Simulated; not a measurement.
This input for GdGe in the CrB-type structure was spoiled on purpose:

```yaml
crystal:
  lattice:
    - [2.164237108, -5.4488906235, 0.0]
    - [2.164237108, 5.4488906235, 0.0]
    - [0.0, 0.0, 4.0218629098]
  atoms:
    - { symbol: Gd, position: [0.8605366722, 0.1394633278, 0.25], spin: 7.0 }
    - { symbol: Gd, position: [0.1394633278, 0.8605366722, 0.75], spin: 7.0 }
    - { symbol: Ge, position: [0.5822846177, 0.4177153823, 0.25] }
    - { symbol: Ge, position: [0.4177153823, 0.5822846177, 0.75] }
basis:
  ecutwfc: 420
  ecutrho_ratio: 4
kpoints:
  mp_grid: { grid: [8, 8, 8] }
hamiltonian:
  xc: pbe
  hubbard: { sites: [{ species: Gd, l: f, u_eff: 6.0 }] }
scf:
  occupations: { method: gaussian, width: 0.05 }
  max_iter: 50
output:
  forces: true
  stress: true
magnetization:
  spin_polarized: true
accuracy: [1, 2]
```

Launched as:
```sh
dft run input.yaml --threads 2 --pin off --max-ram 2662MiB --backend cpu --events-out ev --progress --plain --runs-dir out
```

Problem. What is wrong with it?

Solution. A value of the wrong type. Against the sound input: accuracy: [1, 2] (the cap on iterations is only a precaution).

What the program printed:

```
Error: YAML parse error: error: line 27 column 11: expected string scalar
  --> <input>:27:11
   |
```

The input was refused before any iteration. Cost: 0.02 s on 2 threads of Arm Neoverse V2, with other jobs on the host, peak memory 0.023 GiB. The run before the change (PBE+U (U_eff = 6 eV on Gd 4f), 420 eV, 8×8×8 mesh) gave:

```tsv
run	P (GPa)	gap on the mesh (eV)	cell moment (μB)	largest force component (eV/Å)
sound	0.0	metal	14.77	0.006
```

The two runs also differ in their start: the sound one had the moments 7.87, 7.87, 0.00, 0.00 μB typed, and went on from the state of an earlier run.

This is a trial structure made by placing the elements on a prototype's sites, so it needn't be the stable form.

Of that run: The run wasn't fully tested for a lower electronic state. The moments were started parallel, and the real magnetic order may be another.
